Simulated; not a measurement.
All numbers below come from DFT PBE, scalar-relativistic, plane waves, PAW. All cells share a 420 eV cutoff and Γ-centred k meshes spaced about 0.3 Å⁻¹ or finer (0.25 for metals, 2π included). Collinear spin where magnetic atoms keep a moment.

All energies are static (0 K, no zero-point motion).

Compare these two cells of Sr3Ti2O3, each relaxed at this level.

A. (ferromagnetic moments up to 0.8 μB)

Space group R-3m:H (No. 166). a = 5.684 Å, b = 5.684 Å, c = 28.246 Å, α = 90.00°, β = 90.00°, γ = 120.00°
```csv
atom,site,symmetry,x,y,z
Sr,6c,3m,0.0000,0.0000,0.9146
Sr,3b,-3m,0.6667,0.3333,0.8333
Ti,6c,3m,0.0000,0.0000,0.7982
O,9d,.2/m,0.1667,0.3333,0.8333
```

B. (ferromagnetic moments up to 0.5 μB)

Space group P-62m (No. 189). a = 6.676 Å, b = 6.676 Å, c = 5.191 Å, α = 90.00°, β = 90.00°, γ = 120.00°
```
atom  site  symmetry       x       y       z
  Sr    3g       m2m  0.3424  0.0000  0.5000
  Ti    2c      -6.. 0.3333  0.6667  0.0000
   O    3f       m2m  0.4527  0.0000  0.0000
```

Question: Which is lower in energy, and by how much?

Answer: B is lower, by 95 meV/atom. A has space group R-3m (No. 166), 32.9 Å³/atom and no gap on its mesh; B has space group P-62m (No. 189), 25.0 Å³/atom and no gap. Counting O atoms around Sr and Ti (those within 1.25 times the shortest such distance or 1.15 times the sum of covalent radii; a slash parts the counts of unlike sites), A has Sr 3/6, Ti 3 and B has Sr 2, Ti 3. The denser one is the lower, and pressure would at first widen the difference. Both come from trial cells of a structure search.

Another magnetic order may lie lower. Cells relaxed within their symmetry can be saddle points.

Of two of the runs behind this (PBE cell relaxation; inputs of 8 atoms), the shorter needed 5.3 min of wall time and the longer 10 min, on one thread of Arm Neoverse V1. Launch command: `dft run input.yaml --threads 1 --pin off --max-ram 2560MiB --backend cpu --events-out ev --progress --plain --runs-dir out`. The hosts were shared with other jobs. The program was a development build.
